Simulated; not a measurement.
Theory: DFT PBE, scalar-relativistic, plane waves, PAW. Settings: cutoff 420 eV, Γ-centred meshes spaced at most about 0.3 Å⁻¹, and about 0.25 Å⁻¹ or finer for metals (2π included), Gaussian smearing. No spin polarisation.

These are static total energies at zero pressure.

Question: Which of these relaxed structures of HfGa2SeS2 is the lowest in energy?
A.

```
CELL_PARAMETERS angstrom
5.46877 0.00000 0.00000
0.00000 5.46877 0.00000
0.00000 0.00000 4.99100
ATOMIC_POSITIONS crystal
Hf 0.00000 0.00000 0.50000
Ga 0.00000 0.50000 0.00000
Ga 0.50000 0.00000 0.00000
Se 0.00000 0.00000 0.00000
S 0.50000 0.50000 0.29217
S 0.50000 0.50000 0.70783
```

B.

```
CELL_PARAMETERS angstrom
4.93866 0.00000 0.00000
-2.46933 4.27701 0.00000
0.00000 0.00000 7.95191
ATOMIC_POSITIONS crystal
Hf 0.00000 0.00000 0.00000
Ga 0.33333 0.66667 0.50000
Ga 0.66667 0.33333 0.00000
Se 0.33333 0.66667 0.00000
S 0.00000 0.00000 0.70074
S 0.00000 0.00000 0.29926
```

Answer: B. The other, A, lies 0.60 eV/atom higher. Forms: B P-6m2; A P4/mmm. Counting S or Se atoms around Ga and Hf (for each partner element, those within 1.25 times its shortest distance or 1.15 times the sum of covalent radii, where it is the nearest in units of that sum or under 1.3; a plus sign parts groups by distance over the sum of covalent radii; the shortest distance is added where it exceeds 1.18 times the sum of covalent radii; a slash parts the counts of unlike sites): B has Hf 2+3, Ga 3/6 from 3.3 Å; A has Hf 2, Ga 2. A holds S–S pairs (shortest 2.07 Å); in B the shortest S–S distance is 3.19 Å. Both come from invented guesses.

No dispersion correction is applied, so the spacing and binding between layers, chains or molecules are poorly described (P-6m2), and this can change margins and order among such cells. These runs have no spin–orbit coupling, which can matter for Hf. Cells relaxed within their symmetry can be saddle points. Some types were kept out of the candidates beforehand, so the set may lack a known form.
